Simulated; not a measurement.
All cells below were computed with r2SCAN (plane-wave PAW, no spin polarisation, atoms fixed as given).

Question: Rank them by pressure, from most stretched to most compressed.
A.
GeBiP2 (500 eV, 7×7×7 mesh on the cell that ran, as a rule the primitive one, fermi-dirac 0.1 eV)
```
Ge Bi P
1.0
     0.00000    6.00308    0.00000
     6.00308    0.00000    0.00000
     3.00154    3.00154   -5.63116
Ge Bi P
2 2 4
Cartesian
  3.0015 3.0015 0.0000
  6.0031 3.0015 -2.8156
  0.0000 0.0000 0.0000
  3.0015 6.0031 -2.8156
  4.7058 4.5023 -4.2234
  1.5008 4.2988 -1.4078
  7.3003 7.5038 -4.2234
  4.5023 1.7043 -1.4078
```
B.
Cs2AgBi (500 eV, 3×3×3 mesh on the cell that ran, as a rule the primitive one, fermi-dirac 0.1 eV)
```
Bi Ag Cs
1.0
     5.77528    4.69727    0.07877
     5.62717   -4.51063    0.05789
    -0.08192   -0.01577   -6.57036
Bi Ag Cs
2 2 4
Direct
  0.24329 0.75256 0.73866
  0.76637 0.21815 0.25284
  0.50292 0.48416 0.98400
  0.51038 0.49145 0.51189
  0.69300 0.97787 0.74705
  0.31258 0.00219 0.24020
  0.98016 0.66846 0.25737
  0.00982 0.33141 0.76538
```
C.
K3BeO (500 eV, 7×7×7 mesh on the cell that ran, as a rule the primitive one, fermi-dirac 0.1 eV)
```cif
data_structure
_symmetry_space_group_name_H-M 'Pm-3m'
_symmetry_Int_Tables_number 221
_cell_length_a 4.9218
_cell_length_b 4.9218
_cell_length_c 4.9218
_cell_angle_alpha 90.000
_cell_angle_beta 90.000
_cell_angle_gamma 90.000
_cell_volume 119.23
loop_
_atom_site_label
_atom_site_type_symbol
_atom_site_symmetry_multiplicity
_atom_site_Wyckoff_symbol
_atom_site_fract_x
_atom_site_fract_y
_atom_site_fract_z
_atom_site_occupancy
O1 O 1 a 0.00000 0.00000 0.00000 1
Be1 Be 1 b 0.50000 0.50000 0.50000 1
K1 K 3 d 0.50000 0.00000 0.00000 1
```

Answer: B (0.0 GPa), A (5.0 GPa), C (7.1 GPa).

Origins: Cs2AgBi, a known structure type with other elements, at an estimated volume; K3BeO, a known structure type with other elements, at an estimated volume; GeBiP2, a known structure type with other elements, at an estimated volume. Caveats for one or more cells: many states at the Fermi level without spin polarisation, so a magnetic state may lie lower.

Run times: 3 timed runs behind this (inputs of 5 to 8 atoms) took 37 s to 3.4 min of wall time each, on one thread (processor not recorded). The program was a development build.
